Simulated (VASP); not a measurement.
# Mg, self-consistent run: which settings are enough?

Mg, Fm-3m (no. 225), 1 atom in the cell. LDA; PAW potentials Mg (LDA set). VASP 6.6.1.

Wanted: energy within 0.2 meV/atom; Fermi level within 0.005 eV.

What the run is for: comparing ways to start.

POSCAR:
```
Mg
1.0
    0.0000000000      2.2442560000      2.2442560000
    2.2442560000      0.0000000000      2.2442560000
    2.2442560000      2.2442560000      0.0000000000
Mg
1
Direct
    0.0000000000      0.0000000000      0.0000000000
```

## How the run starts

| How the run starts | Energy less reference (meV/atom) | Fermi level (eV) | Time (s) |
|---|---|---|---|
| from scratch: 9 SCF iterations | 0.00 | 2.5188 | 4.1 |
| density of a coarse mesh (ICHARG 1): 9 + 8 SCF iterations (time of both runs) | 0.00 | 2.5189 | 5.2 |
| orbitals of a lower cutoff (ISTART 1): 9 + 4 SCF iterations (time of both runs) | 0.00 | 2.5188 | 3.9 |
| orbitals of a loose run: 8 + 2 SCF iterations (time of both runs) | 0.00 | 2.5188 | 3.1 |

Chosen: from scratch: 9 SCF iterations; no other choice that stays within the tolerance saves 30 % of the time.

The chosen settings are those of the reference run.

## The input

INCAR:
```
ALGO = Normal
EDIFF = 1E-6
ENCUT = 450
GGA = CA
GGA_COMPAT = False
ISIF = 2
ISMEAR = 1
LASPH = True
LCHARG = False
LREAL = False
LWAVE = False
NELM = 120
PREC = Accurate
SIGMA = 0.1
```

KPOINTS:
```
k-points
0
Gamma
  13 13 13
```

Commands:
```
cat potpaw_LDA.64/Mg/POTCAR > POTCAR
mpirun -np 1 vasp_std > vasp.out
```

The chosen input took VASP 6.6.1 4.1 s on 1 core (AMD EPYC 7R13 (Zen 3)), a shared host.

## An input that fails: restart asked without its files

VASP's message: ERROR: charge density could not be read from file CHGCAR for ICHARG>10.

Changes against the starting input:
```
- NELM = 120
+ NELM = 60
+ ICHARG = 11
```
